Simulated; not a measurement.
# Hg chain started as a dimerised line: one chain at several levels of theory, part 2 of 4

Wanted: the relaxed geometry and the open channels of the Hg chain started as a dimerised line, by several methods.

DFT PBE, plane waves, PAW; relaxation of a chain's period (the session's first sound run).

So far. Step 2 (Relaxing the period, level PBE, cutoff 420 eV): The cell's length comes to 6.903 Å with no moment. The two atoms stand evenly on a line, so the true period is half of it. That is +38 % against the start, more than a small adjustment.

## 3. The wire at its relaxed period, level PBE, cutoff 420 eV

This step: DFT PBE, plane waves, PAW; channels and complex bands of a perfect chain.

At the relaxed period the Bloch states of the perfect chain are found at each energy: those that move forward count the open channels, and those that decay describe how a disturbance dies away inside the wire itself. An energy step of 0.035 eV is under the 0.039 eV that the program asks for its thermal average at 300 K.

input.yaml reads:

```yaml
crystal:
  lattice:
    - [7.5, 0.0, 0.0]
    - [0.0, 7.5, 0.0]
    - [0.0, 0.0, 6.9030508877]
  atoms:
    - { symbol: Hg, position: [0.5, 0.5, 0.974977189] }
    - { symbol: Hg, position: [0.5, 0.5, 0.475022811] }
kpoints:
  mp_grid: { grid: [1, 1, 12] }
  band_path: { path: ["Γ", Z], npoints: 60 }
scf:
  occupations: { method: fermi_dirac, width: 0.05 }
hamiltonian:
  xc: pbe
output:
  transmission:
    e_range: [-2, 2]
    de: 0.035
    kmesh: [1, 1]
    reduced_basis: true
    leads: [[0, 0]]
  dos: { projected: true, e_range: [-6, 4] }
  write_potential: true
  write_density: true
  volumetric_format: npy
  elf: true
```

On the command line:

```
$ dft run input.yaml --threads 4 --pin off --max-ram 8192MiB --backend cpu --events-out ev --progress --plain --runs-dir out
```

Numbers of over 12 decimals in the logs are rounded to 6 here.

What it wrote:

```text
[...]
Crystal: 2 atoms, lattice volume = 388.297 Å³
Basis set: ecut = 420 eV, 7591 PW (Γ)
Bands: 24, of which v1, the nominal top of the filled ones, is band 20 counted from 1 (19 counted from 0)
Symmetry: 16 space group operations
[...]
k-points: 7 of 12
[...]
SCF iter   1: F=—  HF=-27626.660213 eV  |F-HF|=—  |Δ(HF+E_count)|=         —  Δρ=3.71e-4  dr2=5.46e-4  ethr=1.77e-3  ⟨swp⟩=6.3  Hψ=704  notcnv=0
[...]
SCF iter   6: F=-27626.662665 eV  HF=-27626.662665 eV  |F-HF|=7.97e-10  |Δ(HF+E_count)|=   1.37e-8  Δρ=7.84e-7  dr2=2.11e-9  ethr=2.50e-10  ⟨swp⟩=4.7  Hψ=526  notcnv=0
SCF 1 converged in 6 iterations: F = -27626.662665 eV  dr2 = 2.11e-9
[...]
NSCF: frozen V_eff on 61 k-points
transmission: 9 of 54 steps passed
transmission: 18 of 54 steps passed
[...]
transmission: 54 of 54 steps passed
WARN: The output density's exchange-correlation potential varies sharply where the density is thin. Do not read a vacuum level from v_tot or v_xc, or from such a field of the output density. On a cell that repeats whose density bears no net charge and no dipole along the vacuum's axis use v_es (v_loc + v_h of the components); under efield.dipole_correction with no amplitude use v_es + v_field, which holds any externa [...]
Second SCF, for the conductance: iteration 1, dr2 2.935e-9 eV
Second SCF, for the conductance: iteration 2, dr2 8.617e-10 eV
transmission: 9 of 54 steps passed
transmission: 18 of 54 steps passed
[...]
transmission: 54 of 54 steps passed
SCF converged after 6 iterations
Free energy (F): -27626.662665 eV
[...]
Internal energy: -27626.662665 eV  (E = F + TS)
E sigma→0 (E₀):  -27626.662665 eV
Fermi energy:    -1.650175 eV
[...]
--- Band table (eV; the first three rows and the last of 7) ---
  k-point 0: bands = [... 16 lower, -7.4979, -7.3631, -5.5193, -3.1355, -0.1708, 0.5912, 0.5912, 1.7388]
  k-point 1: bands = [... 16 lower, -7.5040, -7.3739, -5.5017, -3.2507, -0.0006, 0.6171, 0.6171, 1.7597]
  k-point 2: bands = [... 16 lower, -7.5219, -7.4061, -5.4482, -3.5331, 0.4460, 0.6942, 0.6942, 1.8220]
  k-point 6: bands = [... 16 lower, -7.6631, -7.6631, -4.8210, -4.8202, 1.4668, 1.4668, 1.4672, 1.4672]
--- Transmission ---
  basis      : 497 plane waves across, 9 finite elements along
  points     : 1, standing for a mesh of 1 x 1
  filling    : by a second SCF (2 iterations) under fermi_dirac of width 0.025852 eV on a mesh of 1 x 1 x 28, whose Fermi level is -1.650678 eV
  energies   : 115 from -2.000000 to 1.990000 eV about the Fermi level, 0.035000 eV apart; the leads are filled to 0.000000 eV, and channels, transmission and decay are at -0.005000 eV
  crystal 0  : Hg2, at the sites [0, 0], period 6.9031 Å: whole cells are its period
    offset         : up to 0.0000 Å between an atom of the period and one for which it stands
    filled         : 0.1 meV over the level at which it is neutral
    channels       : 0.000000e0 a spin
    conductance    : 3.4708e-11 S/m² at 300 K; may be off by some 0.4 % by where its bands' edges are placed, 0.0 % from the distance to neutral
    slowest decay  : 0.1671 /Å at (0.0000, 0.0000)
```

Elapsed: 32 s, on 4 threads of Arm Neoverse V2, shared host; peak memory 0.64 GiB.

In the SCF lines HF is the Harris–Foulkes energy and dr2 the Hartree energy of the density residual, in eV; the loop may stop once dr2 is under the threshold and the program's other checks hold. Hψ counts applications of the Hamiltonian.

This step gave:

- channels at the energy nearest the Fermi level, one spin: 0
- conductance of the lead as this run defines it: 2.52e-25 G₀
- slowest decay in the lead at the energy nearest the Fermi level: 0.1671 Å⁻¹
- band gap: 2.965 eV

Open channels of the lead, one spin against energy, zero at the Fermi level:

energy (eV), open channels of the lead, one spin and a bar:
```
   -2.000       1.00 ##############################
   -1.895       1.00 ##############################
   -1.790       1.00 ##############################
   -1.685       1.00 ##############################
   -1.615       1.00 ##############################
   -1.510       1.00 ##############################
   -1.405       0.00 
   -1.300       0.00 
   -1.195       0.00 
   -1.090       0.00 
   -0.985       0.00 
   -0.915       0.00 
   -0.810       0.00 
   -0.705       0.00 
   -0.600       0.00 
   -0.495       0.00 
   -0.390       0.00 
   -0.285       0.00 
   -0.215       0.00 
   -0.110       0.00 
   -0.005       0.00 
    0.100       0.00 
    0.205       0.00 
    0.310       0.00 
    0.415       0.00 
    0.485       0.00 
    0.590       0.00 
    0.695       0.00 
    0.800       0.00 
    0.905       0.00 
    1.010       0.00 
    1.115       0.00 
    1.185       0.00 
    1.290       0.00 
    1.395       0.00 
    1.500       1.00 ##############################
    1.605       1.00 ##############################
    1.710       1.00 ##############################
    1.815       1.00 ##############################
    1.885       1.00 ##############################
```

The slowest values at each energy, most degenerate partners merged, listed up to 1.5 1/Å. Im kz of the slowest decaying states against energy, zero at the Fermi level:

```
energy (eV)  decay 1 (Å⁻¹)  decay 2 (Å⁻¹)  decay 3 (Å⁻¹)  decay 4 (Å⁻¹)
    -2.0000          0.794           1.16           1.23           1.37
    -1.7550          0.784           1.18           1.20           1.35
    -1.5100          0.772           1.17           1.19           1.32
    -1.2650         0.0959          0.758           1.14           1.20
    -0.9850          0.134          0.739           1.11           1.21
    -0.7400          0.152          0.720           1.07           1.22
    -0.4950          0.163          0.698           1.04           1.21
    -0.2500          0.167          0.674           1.01           1.18
    -0.0050          0.167          0.648          0.972           1.15
     0.2400          0.162          0.618          0.936           1.12
     0.4850          0.153          0.585          0.898           1.09
     0.7650          0.137          0.542          0.853           1.05
     1.0100          0.116          0.500          0.812           1.02
     1.2550         0.0829          0.452          0.768          0.987
     1.5000          0.395          0.722          0.952           1.11
     1.7450          0.326          0.674          0.916           1.08
```

The electronic bands at the labelled points (eV, zero at the Fermi level):

```
  point  band 17  band 18  band 19  band 20  band 21  band 22  band 23  band 24
      Γ    -5.85    -5.71    -3.87    -1.49     1.48     2.24     2.24     3.39
halfway    -5.90    -5.81    -3.71    -2.23     2.47     2.47     2.71     3.58
      Z    -6.01    -6.01    -3.17    -3.17     3.12     3.12     3.12     3.12
```

Electrostatic potential energy in the ca plane at fractional y = 0.500, with atoms of Hg within 0.2 Å of it. With pseudopotentials it is smooth inside the atoms' cores, unlike the true potential.

Ten even steps from '0' (-46 eV) to '9' (2 eV), each cell a mean:
```
9999999999999999999
9999999999999999999
9999999999999999999
9999999999999999999
9999999999999999999
9999999999999999999
8999999988899999988
4789999743589999853
0279997300058998510
0069996100038998300
0169997100038998400
1589998511369999731
7899999876799999986
9999999999999999999
9999999999999999999
9999999999999999999
9999999999999999999
9999999999999999999
9999999999999999999
9999999999999999999
```
Columns run along c (6.9 Å; values clipped at the 3rd and 97th percentile), rows up along a (7.5 Å). Atoms in or near the plane, at fractional coordinates: Hg at (0.97, 0.50), Hg at (0.48, 0.50).

ELF in the ca plane at fractional y = 0.500, with atoms of Hg within 0.2 Å of it. It is the smooth field of the valence electrons, not physical close to the nuclei.

Ten even steps from '_' (0.00) to '@' (0.73), each cell a mean:
```
__________________..________________..
..______________....________________..
....__________........____________....
::::..________::::--::..________..::--
----::______..----==--::..____..::--==
====--..__..--========--::____::--====
======::__..============--....--======
++++==::..::==++++++++====....--==++++
##**==--..--==**####**++==::::==++**##
%%**++--..--++**%%@@##**==::::==++##@@
##**++--..--==**##%%##++==::::==++##%%
**++==--..::==++******++==....==++****
++====::..::====++++++==--....--====++
====--..__..--==========::____::======
==--::______::--======--..____..--====
--::..______..::------::________::----
::..__________..::::::..________....::
..______________......____________....
__________________..________________..
__________________..________________..
```
Columns run along c (6.9 Å), rows up along a (7.5 Å). Atoms in or near the plane, at fractional coordinates: Hg at (0.97, 0.50), Hg at (0.48, 0.50).

Valence density in the ca plane at fractional y = 0.500, with atoms of Hg within 0.2 Å of it. It is the smooth field of the valence electrons, not physical close to the nuclei.

Ten steps, logarithmic in the rise over the least value, from '_' (0 e/Å³) to '@' (15 e/Å³), each cell a mean:
```
______________________________________
______________________________________
______________________________________
______________________________________
______________________________________
______________________________________
::..__________..::::::..________..::::
++--::..____..--++++==::..____..::==++
%%**--..__..--**%%%%##==::....::==##%%
@@##==......--##@@@@%%**::....::++%%@@
@@##==......--##@@@@%%++::....::++%%@@
##++::..__..::==**##**--..____..--**##
--::..______..::------....______..----
....____________......____________....
______________________________________
______________________________________
______________________________________
______________________________________
______________________________________
______________________________________
```
Columns run along c (6.9 Å), rows up along a (7.5 Å). Atoms in or near the plane, at fractional coordinates: Hg at (0.97, 0.50), Hg at (0.48, 0.50).

By hand: a barrier of this wire, of length L, would pass T ∝ exp(−2κL) at this energy; with κ = 0.167 Å⁻¹ one decade takes ln 10 / (2κ) = 6.89 Å.

At the computed energy nearest the Fermi level there are 0 channels a spin, and the thermal average gives 2.5e-25 G₀; the gap is 2.96 eV.

## 4. Relaxation of atoms and period

This step: DFT LDA, plane waves, PAW; relaxation of a chain's period.

The relaxation is repeated under another functional. LDA has no gradient terms and tends to overbind, so it marks the short end of the likely bond lengths.

input.yaml reads:

```yaml
crystal:
  lattice:
    - [7.5, 0.0, 0.0]
    - [0.0, 7.5, 0.0]
    - [0.0, 0.0, 5.016]
  atoms:
    - { symbol: Hg, position: [0.5, 0.5, 0.0], spin: 0.5 }
    - { symbol: Hg, position: [0.5, 0.5, 0.45], spin: 0.5 }
magnetization:
  spin_polarized: true
kpoints:
  mp_grid: { grid: [1, 1, 16] }
scf:
  occupations: { method: fermi_dirac, width: 0.05 }
hamiltonian:
  xc: lda
relax:
  cell: { fix: [a, b, alpha, beta, gamma] }
  max_steps: 60
```

What it wrote:

```text
[...]
Crystal: 2 atoms, lattice volume = 282.150 Å³
Basis set: ecut = 420 eV, 5545 PW (Γ)
Bands: 25, of which v1, the nominal top of the filled ones, is band 20 counted from 1 (19 counted from 0)
Symmetry: 16 space group operations
[...]
k-points: 9 of 16
[...]
Starting moments: Σ|m| = 1 μB on 2 of 2 sites
[...]
0.000000      -0.085511       0.000000
        0.000000       0.000000       0.008401
  P = ⅓ Tr σ = -0.0542 GPa (-0.542 kbar)
--- Relaxed structure (9 steps of the walk, 9 accepted, 2 SCFs on fresh bases) ---
[...]
cell:  # Å, volume = 333.8187 Å³
    - [7.5, 0.0, 0.0]
    - [0.0, 7.5, 0.0]
    - [0.0, 0.0, 5.934554]
  atoms:
    - { symbol: Hg, position: [0.5, 0.5, -0.024984] }
    - { symbol: Hg, position: [0.5, 0.5, 0.474984] }
[key lines of the parts left out:]
SCF converged after 7 iterations
Magnetization: 0.0000 μB (20.0000 up, 20.0000 down)
Free energy (F): -27043.421124 eV
Fermi energy:    -0.921396 eV
```

Elapsed: 16 s, on 4 threads; peak memory 0.55 GiB.

Relaxation path:

```
step  energy less that of the first step (eV)  largest force component (eV/Å)  pressure (GPa)  volume (Å³)
   1                                   0.0000                          7.7311            3.19       282.15
   2                                  -0.9939                          2.5258            1.07       293.69
   3                                  -1.2028                          0.7057            0.56       297.70
   4                                  -1.3431                          0.0770            0.35       311.81
   5                                  -1.4002                          0.0196           -0.01       325.73
   6                                  -1.4013                          0.0185           -0.06       327.76
   7                                  -1.4013                          0.0009           -0.07       328.22
  8*                                  -1.4141                          0.0009            0.02       328.22
   9                                  -1.4172                          0.0005           -0.03       331.79
  10                                  -1.4177                          0.0006           -0.05       333.82
 11*                                  -1.4179                          0.0006           -0.05       333.82
```

Relaxation steps marked * repeat the geometry before them on a plane-wave basis chosen anew for their cell, so energy and pressure can jump there.

The run keeps the 16 symmetry operations that it works with, so distortions that break them were not tested.

```
cell as run  before  after   change
      c (Å)   5.016  5.935  +18.3 %
```

The atoms that moved most (Å, along periodic axes as changes of fractional coordinates times the final cell, across vacuum about the mean position):

```
atom     dx     dy      dz  length
 Hg1  0.000  0.000  -0.148   0.148
 Hg2  0.000  0.000   0.148   0.148
```

Final coordinates:

```cif
data_structure
_symmetry_space_group_name_H-M 'P 1'
_symmetry_Int_Tables_number 1
_cell_length_a 7.5000
_cell_length_b 7.5000
_cell_length_c 5.9346
_cell_angle_alpha 90.000
_cell_angle_beta 90.000
_cell_angle_gamma 90.000
_cell_volume 333.82
loop_
_atom_site_label
_atom_site_type_symbol
_atom_site_fract_x
_atom_site_fract_y
_atom_site_fract_z
_atom_site_occupancy
Hg1 Hg 0.50000 0.50000 0.97502 1
Hg2 Hg 0.50000 0.50000 0.47498 1
```

The cell's length comes to 5.935 Å, -14.0 % against the first run, with no moment. The two atoms stand evenly on a line, so the true period is half of it. That is +18 % against the start, more than a small adjustment.

The cell grew by 18.3 % in its periodic edges. First to last step the energy falls by 1.418 eV, across changes of basis; the largest move, 0.15 Å, is that of Hg1 and 1 other atom alike.

## 5. Bands of the perfect wire, level LDA, cutoff 420 eV

This step: DFT LDA, plane waves, PAW; channels and complex bands of a perfect chain.

The channels are counted again under LDA, at the period that it gave.

input.yaml reads:

```yaml
crystal:
  lattice:
    - [7.5, 0.0, 0.0]
    - [0.0, 7.5, 0.0]
    - [0.0, 0.0, 5.9345542413]
  atoms:
    - { symbol: Hg, position: [0.5, 0.5, 0.975016257] }
    - { symbol: Hg, position: [0.5, 0.5, 0.474983743] }
kpoints:
  mp_grid: { grid: [1, 1, 14] }
  band_path: { path: ["Γ", Z], npoints: 60 }
scf:
  occupations: { method: fermi_dirac, width: 0.05 }
hamiltonian:
  xc: lda
output:
  transmission:
    e_range: [-2, 2]
    de: 0.035
    kmesh: [1, 1]
    reduced_basis: true
    leads: [[0, 0]]
  dos: { projected: true, e_range: [-6, 4] }
```

What it wrote:

```text
[...]
Crystal: 2 atoms, lattice volume = 333.819 Å³
Basis set: ecut = 420 eV, 6523 PW (Γ)
Bands: 24, of which v1, the nominal top of the filled ones, is band 20 counted from 1 (19 counted from 0)
Symmetry: 16 space group operations
[...]
k-points: 8 of 14
[...]
k-point 7: bands = [... 16 lower, -7.6219, -7.6219, -5.0979, -5.0973, 1.6443, 1.6443, 1.6447, 1.6447]
--- Transmission ---
  basis      : 497 plane waves across, 8 finite elements along
  points     : 1, standing for a mesh of 1 x 1
[...]
crystal 0  : Hg2, at the sites [0, 0], period 5.9346 Å: whole cells are its period
[...]
filled         : 0.1 meV over the level at which it is neutral
    channels       : 0.000000e0 a spin
[...]
slowest decay  : 0.0601 /Å at (0.0000, 0.0000)
[key lines of the parts left out:]
SCF converged after 6 iterations
Free energy (F): -27043.420967 eV
Fermi energy:    -0.921468 eV
```

Elapsed: 28 s, on 4 threads; peak memory 0.61 GiB; 1.7 min of CPU time.

At the computed energy nearest the Fermi level there are 0 channels a spin, and the thermal average gives 1.3e-11 G₀; the gap is 1.33 eV.

[end of part 2 of 4]

[Logs are printed without paths, hosts, clocks, repeated set-up lines and the standing remarks that a program may print on its own settings, such as how far it seeks lower states.]

[Hosts, paths, dates, database ids (printed as entryN), source tags and the programs' standing remarks are cut or masked in the printed files.]
